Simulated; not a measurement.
## Quadrupolar parameters in CeI4O12

The cell is a structure deposited in the COD, its atoms then relaxed with PBE in this cell.

```cif
data_CeI4O12
_symmetry_space_group_name_H-M 'P4_2/n:1'
_symmetry_Int_Tables_number 86
_cell_length_a 9.9000
_cell_length_b 9.9000
_cell_length_c 5.3200
_cell_angle_alpha 90.000
_cell_angle_beta 90.000
_cell_angle_gamma 90.000
loop_
_atom_site_label
_atom_site_type_symbol
_atom_site_symmetry_multiplicity
_atom_site_Wyckoff_symbol
_atom_site_fract_x
_atom_site_fract_y
_atom_site_fract_z
Ce Ce 2 b 0.0000 0.0000 0.5000
I I 8 g 0.2764 0.9967 0.0344
O11 O 8 g 0.1956 0.9119 0.3032
O19 O 8 g 0.1527 0.9228 0.8079
O27 O 8 g 0.4124 0.8761 0.9893
```

One atom of each set is listed.

The numbers come from a DFT calculation (r2SCAN, plane waves and PAW, scalar-relativistic, 500 eV cutoff, Γ-centred 2×2×4 k-points, Fermi–Dirac smearing 0.02 eV).

V_zz is the principal component of the electric field gradient with the largest magnitude, η = (V_xx − V_yy)/V_zz and C_Q = eQV_zz/h. ν_Q = 3|C_Q|/[2I(2I − 1)].

¹²⁷I: I = 5/2, Q = -688.2 mb; O-17: I = 5/2, Q = -25.58 mb. Quadrupole moments are those of Pyykkö's year-2017 table.

Problem. Which values are expected at the nuclei?

Solution. 

```tsv
site	atoms	first shell	C_Q (MHz)	η	ν_Q (MHz)
I	8	3 O at 1.82–1.87 Å	890	0.28	134
O11	8	1 I at 1.84 Å; also 1 Ce at 2.37 Å	-9.51	0.19	1.43
O19	8	1 I at 1.87 Å; also 1 Ce at 2.36 Å	-8.81	0.15	1.32
O27	8	1 I at 1.82 Å	-8.92	0.46	1.34
```

At O11, O19 and O27 V_zz points along its bond to I (within 5°) in each case. At I V_zz stands upright on the plane through its three neighbours (within 7°).

Ce has no stable isotope with a ground-state quadrupole moment in the table, so these sites are left out.

The largest force is 0.9 eV/Å, so the atoms aren't at the calculated equilibrium and relaxing them would move these values. Without spin–orbit coupling the gradients at and beside I can be off by some per cent, at some sites by more. With these PAW files V_zz is typically within 2 to 3 % of all-electron values, but misses above 10 % occur on I. The database positions were far from equilibrium, so the relaxed structure may not be the compound's real one.

The run behind this (34 atoms in its input) took 8.5 min (wall time) on one thread of Arm Neoverse V2. Command: `dft run input.yaml --threads 1 --pin off --max-ram 3072MiB --backend cpu --events-out ev --progress --plain --runs-dir out`. The host was shared with other jobs. The program was a development build.
